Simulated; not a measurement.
This run works on a generated trial structure, not on a known crystal.

Input and command of a plane-wave DFT calculation:

```yaml
crystal:
  lattice:
    - [-2.08522417, 2.41819237, 3.32170496]
    - [2.08522417, -2.41819237, 3.32170496]
    - [2.08522417, 2.41819237, -3.32170496]
  atoms:
    - { symbol: Al, position: [0.0, 0.5, 0.5] }
    - { symbol: Si, position: [0.5, 0.5, 0.0] }
    - { symbol: Si, position: [0.0, 0.0, 0.0] }
    - { symbol: "N", position: [0.5, 0.0, 0.5] }
basis:
  ecutwfc: 420
kpoints:
  mp_grid: { grid: [6, 6, 6] }
hamiltonian:
  xc: pbe
scf:
  occupations: { method: gaussian, width: 0.2 }
  lower_state_search: "off"
output:
  forces: true
  stress: true
  eigenvalues: true
relax:
  adjacent_minimum: "off"
  f_tol: 0.08
  max_steps: 16
  cell: { stress_tol: 0.8 }
```

```bash
dft run input.yaml --threads 1 --pin off --max-ram 2560MiB --backend cpu --events-out ev --progress --plain --runs-dir out
```

Processor: Intel(R) Xeon(R) Processor @ 2.50GHz (Skylake/Cascade Lake), 1 thread, on a host shared with other jobs.

Task: Estimate time, memory and problem size.

Result: About 110 s, peak memory 0.38 GiB. It solves 12 bands at 46 k points (after reduction by symmetry) with about 1027 plane waves (on the last cell), in 73 SCF iterations over 12 ionic steps.
